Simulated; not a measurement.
# Structures of Ta$_{3}$P$_{2}$: which is lowest?

Plane-wave DFT with scalar-relativistic PAW potentials, cutoff 420 eV, Γ-centred meshes chosen by cell and gap, Gaussian smearing with energies taken to zero width. Every cell was relaxed (cell and atoms) in a run of its own, within the symmetry of its start. Functional: PBE.

Relaxed structures (starts from databases or built by putting these elements on another compound's sites):
A. Pn-3m, 10 atoms in the computed cell, a = 5.806 Å; sites (symmetry × multiplicity) Ta -42.m × 6, P .-3m × 4; start: built
B. Fmmm, 10 atoms in the computed cell, a = 5.051 Å, b = 8.930 Å, c = 14.096 Å; sites (symmetry × multiplicity) Ta m.. × 16 + mm2 × 8, P 222 × 8 + 2mm × 8; start: built
C. P-3m1, 5 atoms in the computed cell, a = 3.999 Å, c = 6.130 Å; sites (symmetry × multiplicity) Ta -3m. × 1 + 3m. × 2, P 3m. × 2; start: built

**Question.** Rank them by energy. Could pressure change the order?

**Answer.**
| structure | group | E − E(lowest) (meV/atom) | V (Å³/atom) | gap on mesh (eV) |
| --- | --- | --- | --- | --- |
| B | Fmmm | 0.0 | 15.89 | 0.00 |
| C | P-3m1 | 40 | 16.98 | 0.00 |
| A | Pn-3m | 331 | 19.57 | 0.00 |

B is lowest, 40 meV/atom under C. The lowest is also the densest of these, so pressure wouldn't bring one of the others in at first order. Other structures may lie lower than all of these, and vibrations aren't counted.

Spin-orbit coupling is left out, which matters for the bands of heavy elements.

Timing: 3 timed runs behind this (PBE cell relaxation; inputs of 5 to 10 atoms) needed 63 s to 5.8 min of wall time each, on one thread of Arm Neoverse V1 (where recorded). Launch command: `dft run input.yaml --threads 1 --pin off --max-ram 2560MiB --backend cpu --events-out ev --progress --plain --runs-dir out`. Some hosts were shared with other jobs. The program was a development build.
